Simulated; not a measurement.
Theory: DFT PBE, scalar-relativistic, plane waves, PAW. All cells share a 420 eV cutoff and Γ-centred k meshes spaced at most about 0.3 Å⁻¹ (about 0.25 or finer for metals, 2π included). No spin polarisation.

All energies are static (0 K, no zero-point motion).

Problem. Order these relaxed structures of Te3O by energy, lowest first, with the energy over the lowest of them.
A. Space group Amm2 (No. 38), orthorhombic, a = 7.790 Å, b = 4.315 Å, c = 6.964 Å. Te on a site of symmetry m has 1 O at 2.06 Å, 1 Te at 2.94 Å and 3 Te at 3.37–3.53 Å; Te on a site of symmetry mm2 has 2 Te at 2.94 Å and 4 Te at 3.37 Å; O has 2 Te at 2.06 Å.
B. Space group Pm (No. 6), monoclinic, a = 4.507 Å, b = 3.242 Å, c = 7.781 Å, β = 99.5°. Around Te on its first site lie 1 O at 1.94 Å, 1 O at 2.73 Å and 4 Te at 3.07–3.24 Å; around Te on its second site lie 1 Te at 2.92 Å, 3 Te at 3.13–3.24 Å, 1 O at 3.36 Å and 1 Te at 3.54 Å; Te on its third site is surrounded by 1 O at 2.31 Å, 4 Te at 2.92–3.24 Å and 1 Te at 3.54 Å; O is surrounded by 1 Te at 1.94 Å, 1 Te at 2.31 Å, 1 Te at 2.73 Å, 2 O at 3.24 Å and 1 Te at 3.36 Å.
C. Space group P4/nmm (No. 129), tetragonal, a = 3.902 Å, c = 13.897 Å. Te on its first site has 4 Te at 2.96 Å; Te on its second site has 4 Te at 3.19 Å and 4 O at 3.49 Å; Te on its third site is surrounded by 4 O at 2.35 Å and 4 Te at 3.19 Å; O has 4 Te at 2.35 Å, 4 O at 2.76 Å and 4 Te at 3.49 Å.

Solution. B (0 meV/atom), C (93 meV/atom), A (153 meV/atom). Counting Te atoms around O (those within 1.25 times the shortest such distance or 1.15 times the sum of covalent radii; a plus sign parts nearer from farther groups): B has O 1+1; C has O 4; A has O 2. B holds Te–Te units of three or more atoms (shortest 2.92 Å); C holds Te–Te nets (shortest 2.96 Å); A holds Te–Te units of three or more atoms (shortest 2.94 Å). All come from invented guesses.

Weakly bound directions are ill-defined at this level, which has no dispersion term (P4/nmm), and this can change margins and order among such cells. These runs have no spin–orbit coupling, which can matter for Te. Cells relaxed within their symmetry can be saddle points. Some candidate types were left out of the draw beforehand, so a known form may be missing.
